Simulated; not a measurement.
Ni, dhcp: geometry optimisation

Level of theory: DFT, RPBE, plane waves (420 eV) with PAW, scalar-relativistic. The PAW files were generated under PBE, with cores re-solved for the functional.

k-point mesh 14×14×4, Fermi-Dirac smearing 0.1 eV, no spin polarisation. Cell and atoms relax.

Starting structure:

```yaml
crystal:
  lattice:
    - [2.491755966, 0.0, 0.0]
    - [-1.245877983, 2.1579239666, 0.0]
    - [0.0, 0.0, 8.138074985]
  atoms:
    - { symbol: Ni, position: [0.0, 0.0, 0.0] }
    - { symbol: Ni, position: [0.0, 0.0, 0.5] }
    - { symbol: Ni, position: [0.3333333333, 0.6666666667, 0.25] }
    - { symbol: Ni, position: [0.6666666667, 0.3333333333, 0.75] }
hamiltonian:
  xc: rpbe
  pseudopotentials:
    kind: paw
    paw:
      Ni: "pseudopotentials/Ni.paw"
basis:
  ecutwfc: 420
  fft_grid_basis: typed
kpoints:
  mp_grid: { grid: [14, 14, 4], shift: [0, 0, 0] }
magnetization:
  spin_polarized: false
scf:
  occupations: { method: fermi_dirac, width: 0.1 }
relax:
  max_steps: 60
  f_tol: 0.01
  cell: {}
```

Question: What cell does the relaxation end in?

Answer: P6_3/mmc with a = 2.508 Å, c = 8.217 Å (c/a = 3.276); 11.19 Å³ per atom against 10.94 at the start (2.3 %).

Question: How much energy does the relaxation gain?

Answer: 3.3 meV per atom.

Path of the relaxation (the plane waves are chosen anew near the end, which can shift the energy a little):

```tsv
step	E − E(final) (meV/atom)	V (Å³/atom)	P (GPa)	max force (eV/Å)
0	3.28	10.940	4.27	0.000
1	0.90	11.061	2.12	0.000
2	0.11	11.183	0.08	0.000
3	0.11	11.189	0.00	0.000
4	0.00	11.189	-0.03	0.000
```

Spin polarisation is off here; a magnetic state may lie lower.

The RPBE relaxation behind this (4 atoms in its input) took 14 s on 2 threads of AMD EPYC 7R13 (Zen 3). The host was shared with other jobs. The program was a development build.
